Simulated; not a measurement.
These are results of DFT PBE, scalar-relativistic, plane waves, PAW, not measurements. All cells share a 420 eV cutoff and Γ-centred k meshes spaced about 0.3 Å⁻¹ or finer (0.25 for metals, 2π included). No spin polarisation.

This relaxed LiAl₃O cell comes from a structure search over trial cells.

Space group P-3m1 (No. 164). a = 2.850 Å, b = 2.850 Å, c = 18.913 Å, α = 90.00°, β = 90.00°, γ = 120.00°
| atom | site | symmetry | x | y | z |
| --- | --- | --- | --- | --- | --- |
| Li | 2d | 3m. | 0.6667 | 0.3333 | 0.1263 |
| Al | 1a | -3m. | 0.0000 | 0.0000 | 0.0000 |
| Al | 2c | 3m. | 0.0000 | 0.0000 | 0.7470 |
| Al | 2d | 3m. | 0.6667 | 0.3333 | 0.6246 |
| Al | 1b | -3m. | 0.0000 | 0.0000 | 0.5000 |
| O | 2d | 3m. | 0.3333 | 0.6667 | 0.0541 |

Q: Is this structure dynamically stable?

A: As far as tested, yes. The phonons on a 3×3×1 q mesh of the computed 10-atom cell show no imaginary mode. (Phonon run: 12×12×2 k mesh, Gaussian smearing of 0.10 eV.) After random moves of the atoms it relaxes back. The optical modes at Γ run from 41 to 692 cm⁻¹. Li has 3 O at 2.14 Å, 6 Li at 2.85 Å and 6 Al at 2.90–2.91 Å; Al on a site of symmetry -3m is surrounded by 6 O at 1.94 Å; Al on a site of symmetry 3m has 9 Al at 2.84–2.85 Å and 3 Li at 2.91 Å; O has 3 Al at 1.94 Å and 3 Li at 2.14 Å; 2 more sites not described.

Phonons of metals hang on the k mesh and the smearing.

Wall time of the runs, where recorded: PBE cell relaxation (10 atoms), 39 s on one thread; PBE phonon run, 8.5 min on 3 threads. They ran on AMD EPYC 7R43 (Zen 3). Launch command of the longer: `dft run input.yaml --threads 3 --pin off --max-ram 7680MiB --backend cpu --events-out ev --progress --plain --runs-dir out`. This isn't a like-for-like benchmark. The hosts were shared with other jobs. The program was a development build.
